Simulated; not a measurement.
Pressure against volume in SiSn₂

The structure comes from a proposed guess, relaxed at this level; another structure or a mixture of phases may lie lower.

Method: DFT PBE, scalar-relativistic, plane waves, PAW. Plane waves to 420 eV, a 12×12×4 mesh through Γ for the 6-atom cell and 0.10 eV Gaussian smearing; no spin polarisation.

```yaml
crystal:
  lattice:
    - [4.42440, 0.00000, 0.00000]
    - [-2.21220, 3.83164, 0.00000]
    - [0.00000, 0.00000, 10.87613]
  atoms:
    - { symbol: Si, position: [0.00000, 0.00000, 0.10875] }
    - { symbol: Si, position: [0.00000, 0.00000, 0.89125] }
    - { symbol: Sn, position: [0.66667, 0.33333, 0.18504] }
    - { symbol: Sn, position: [0.66667, 0.33333, 0.44866] }
    - { symbol: Sn, position: [0.33333, 0.66667, 0.81496] }
    - { symbol: Sn, position: [0.33333, 0.66667, 0.55134] }
```

The cell was set to several volumes, with shape and atoms relaxed at each where symmetry leaves them free. Pressure is positive in compression, and energies count from the lowest row. No row has a gap on its mesh.

| row | V (Å³/atom) | P (GPa) | ΔE (meV/atom) |
| --- | --- | --- | --- |
| 1 | 27.042 | 7.97 | 81.2 |
| 2 | 27.964 | ? | ? |
| 3 | 28.886 | 3.30 | 17.8 |
| 4 | 29.808 | 1.51 | 4.2 |
| 5 | 30.730 | 0.00 | 0.0 |
| 6 | 31.652 | -1.27 | 3.8 |
| 7 | 32.574 | -2.33 | 14.2 |
| 8 | 33.803 | -3.47 | 36.6 |

Problem. Find B = −V·ΔP/ΔV from rows 4 and 6 and from rows 1 and 3, and from the two its slope B′ and its value B0 at zero pressure.

Solution. Rows 4 and 6 give −(29.808 + 31.652)/2 × (-1.27 − (1.51))/(31.652 − 29.808) = 46.3 GPa at a mean pressure of 0.12 GPa. Rows 1 and 3 give −(27.042 + 28.886)/2 × (3.30 − (7.97))/(28.886 − 27.042) = 70.8 GPa at a mean pressure of 5.63 GPa. So B′ = (70.8 − 46.3)/(5.63 − (0.12)) = 4.45 and B0 = 46.3 − 4.45 × (0.12) = 45.8 GPa. A third-order Birch–Murnaghan fit to all the energies gives B0 = 45.9 GPa and B′ = 4.8.

Problem. Estimate the pressure and energy of row 2.

Solution. From row 5, V0 = 30.730 × (1 + (0.00)/45.8) = 30.730 Å³/atom. Murnaghan's form P = (B0/B′)·[(V0/V)^B′ − 1] gives (45.8/4.45) × [(30.730/27.964)^4.45 − 1] = 5.37 GPa; the computed pressure is 5.43 GPa, so the estimate is off by -0.06 GPa. The work of compression from row 3, with the mean of the two pressures, gives ΔE = 17.8 + (5.37 + 3.30)/2 × (28.886 − 27.964)/160.2 × 1000 = 42.7 meV/atom (1 eV/Å³ = 160.2 GPa); the computed value is 42.8 meV/atom.

The zero gap may come from the functional, which often closes small gaps, or the cell may be a true semimetal. All volumes keep the k mesh of the relaxed cell. A later test with randomly moved atoms came back to the same energy, though modes that don't fit the test's cell weren't probed.

The coordinates describe a diamond-like network in which Si and Sn are each fourfold bonded, with Si–Si, Si–Sn and Sn–Sn contacts all at ordinary covalent lengths. Near-uniform compression of such a network leaves little room for bond angles to adjust, so it mainly shortens the bonds. The modulus of about 46 GPa is far below that of silicon and close to that of grey tin, as expected when most of the bonds involve Sn, whose diffuse valence orbitals overlap less effectively. The pressure curve steepens steadily on compression because short-range repulsion grows faster than bonding, and it flattens on expansion.

The finite-difference B′ is a mean slope over a wide pressure range, whereas the fit gives the slope at zero pressure. Its lower value therefore probably reflects a B′ that falls under compression, which would also explain the slightly low pressure estimated for row 2. The smooth curve doesn't locate a transition to a denser, β-tin-like phase, a common response of tetrahedral group 14 solids to pressure.

Wall-clock times with 6 atoms in the input, where recorded: PBE cell relaxation (2 runs), 17 s to 2.7 min each; PBE fixed-volume relaxation (7 runs), 89 s to 1.8 min each. They ran on one thread of Intel Xeon Platinum 8488C (Sapphire Rapids). Launch command: `dft run input.yaml --threads 1 --pin off --max-ram 2560MiB --backend cpu --events-out ev --progress --plain --runs-dir out`. This isn't a like-for-like benchmark. The hosts were shared with other jobs. The program was a development build.
